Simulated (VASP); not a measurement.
Crystal: VSe.

```
CELL_PARAMETERS angstrom
3.31951 0.00000 0.00000
0.00000 3.31951 0.00000
0.00000 0.00000 3.31951
ATOMIC_POSITIONS crystal
V 0.00000 0.00000 0.00000
Se 0.50000 0.50000 0.50000
```

The cell comes from a database or a generator and needn't be the stable form of this composition.

Base run:

```yaml
Program: VASP 6.6.1
Functional: PBEsol
Potentials_or_basis: VASP PAW PBE potentials, release 64 (V_sv, Se)
Cutoff: 520 eV
k_mesh: 6 × 6 × 6
Occupations: gaussian, width 0.05 eV
Spin: collinear spin, ferromagnetic start
Starting_moments: "[2.0, 0.0] μB"
Fixed_moment: 2 μB
Hubbard_terms: V d U = 3 eV
```

Its results: pressure -12.3 GPa; net moment 2.00 μB per cell; site moments V +2.12; Se -0.30 μB.

Q: The run is repeated on the same cell with these changes: fixed moment from 2 μB to none. What comes out?

A: Pressure -5.7 GPa; net moment 2.97 μB per cell; site moments V +2.81; Se -0.30 μB.

Caveats: the PAW data sets were made with another functional, which shifts forces and pressure a little; the total moment is fixed, so each spin has its own Fermi level (some runs).

Of two timed runs behind this (PBEsol+U single point; inputs of 2 atoms), the shorter took 43 s of wall time and the longer 44 s, on one MPI rank of Intel Xeon Platinum 8175M (Skylake/Cascade Lake) or Intel Xeon Platinum 8259CL (Skylake/Cascade Lake). Launch command: `mpirun -np 1 vasp_std > vasp.out`. The hosts were shared with other jobs.
